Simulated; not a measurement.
# Ca3SnO (antiperovskite): a single-point run

Aim: a sound single-point run of Ca3SnO (antiperovskite). The structure is shown as the input types it.

Computed with an electronic-structure code (DFT PBE, spin-orbit coupling, plane waves, PAW, unless a step's input says otherwise).

## Step 1: Starting point

The structure is cubic, space group Pm-3m (No. 221). The conventional cell has a = 4.843 Å, b = 4.843 Å, c = 4.843 Å, α = 90.00°, β = 90.00°, γ = 90.00°. Around Ca (site symmetry 4/mmm) lie 2 O at 2.42 Å. Sn (site symmetry m-3m) has 12 Ca at 3.42 Å in its first shell of neighbours. O (site symmetry m-3m) has 6 Ca at 2.42 Å in its first shell of neighbours.

Structure file:

```xyz
5
Lattice="4.8429 0.0000 0.0000 0.0000 4.8429 0.0000 0.0000 0.0000 4.8429" Properties=species:S:1:pos:R:3 pbc="T T T"
Ca    0.0000    2.4215    2.4215
Ca    2.4215    0.0000    2.4215
Ca    2.4215    2.4215    0.0000
Sn    0.0000    0.0000    0.0000
O     2.4215    2.4215    2.4215
```

## Step 2: Running it

Input file input.yaml:

```yaml
crystal:
  lattice:
    - [4.8429229809, 0.0, 0.0]
    - [0.0, 4.8429229809, 0.0]
    - [0.0, 0.0, 4.8429229809]
  atoms:
    - { symbol: Ca, position: [0.0, 0.5, 0.5] }
    - { symbol: Ca, position: [0.5, 0.0, 0.5] }
    - { symbol: Ca, position: [0.5, 0.5, 0.0] }
    - { symbol: Sn, position: [0.0, 0.0, 0.0] }
    - { symbol: O, position: [0.5, 0.5, 0.5] }
basis:
  ecutwfc: 420
  ecutrho_ratio: 4
kpoints:
  mp_grid: { grid: [1, 1, 1] }
hamiltonian:
  xc: pbe
scf:
  occupations: { method: gaussian, width: 0.05 }
  max_iter: 50
output:
  forces: true
  stress: true
magnetization:
  noncollinear: true
  spin_orbit: true
```

Command:

```console
> dft run input.yaml --threads 4 --pin off --max-ram 7168MiB --backend cpu --events-out ev --progress --plain --runs-dir out
```

Q: Will this input give a usable result? If not, why, and what should change?

The program finished normally. That alone doesn't make the input a sound one.

The suspect setting: kpoints.mp_grid.grid is [1, 1, 1]. One k-point can't sample the Brillouin zone of so small a cell.

To check: set kpoints.mp_grid.grid to [6, 6, 6].

Run times: of two timed runs behind this (inputs of 5 atoms), the shorter took 1.3 s of wall time and the longer 9.2 s, on 4 threads of Arm Neoverse V2. For example: PBE single point with spin-orbit coupling, 9.2 s. The hosts were shared, and the program was a development build.
